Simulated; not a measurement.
Below is a relaxed structure of B3N. The cell was found from a proposed guess, not taken from experiment.

These are results of DFT PBE, scalar-relativistic, plane waves, PAW, not measurements. Cutoff 420 eV, Γ-centred mesh, Gaussian smearing, no spin polarisation.

```cif
data_structure
_symmetry_space_group_name_H-M 'P 1'
_symmetry_Int_Tables_number 1
_cell_length_a 5.0609
_cell_length_b 5.0609
_cell_length_c 5.0609
_cell_angle_alpha 29.190
_cell_angle_beta 29.190
_cell_angle_gamma 29.190
_cell_volume 27.28
loop_
_atom_site_label
_atom_site_type_symbol
_atom_site_fract_x
_atom_site_fract_y
_atom_site_fract_z
_atom_site_occupancy
B1 B 0.98016 0.98016 0.98016 1
B2 B 0.38631 0.38631 0.38631 1
B3 B 0.50504 0.50504 0.50504 1
N1 N 0.87848 0.87848 0.87848 1
```

The zero of energy is the elements' standard structures at the same level (N₂ as a molecule); no fitted shifts are applied.

Question: What space group does it have?

Answer: R3m (No. 160). Conventional cell: a = 2.551 Å, c = 14.526 Å. B on its first site has 1 N at 1.48 Å and 3 B at 1.81 Å; B on its second site has 4 B at 1.72–1.81 Å; B on its third site is surrounded by 3 N at 1.58 Å and 1 B at 1.72 Å; N has 1 B at 1.48 Å and 3 B at 1.58 Å.

Question: What is its formation energy per atom?

Answer: −0.16 eV/atom.

Question: Is it a metal?

Answer: Yes, bands cross the Fermi level on the 18×18×18 mesh.

The last run used an 18×18×18 mesh for its 4-atom cell and Gaussian smearing of 0.10 eV. A structure relaxed within its symmetry needn't be a true minimum. Another cell of the same search, in P222_1, lies 148 meV/atom lower, so this cell isn't the stable form at this level.

Wall-clock times, where recorded: PBE single point (2 runs, 4 atoms), 6 to 6.1 s each on one thread; PBE cell relaxation (3 runs, 4 to 8 atoms), 26 s to 2.2 min each on 1 to 4 threads. They ran on Arm Neoverse V1. Launch command of the longest: `dft run input.yaml --threads 1 --pin off --max-ram 2560MiB --backend cpu --events-out ev --progress --plain --runs-dir out`. Each time covers all that its run computed. The hosts were shared with other jobs. The program was a development build.
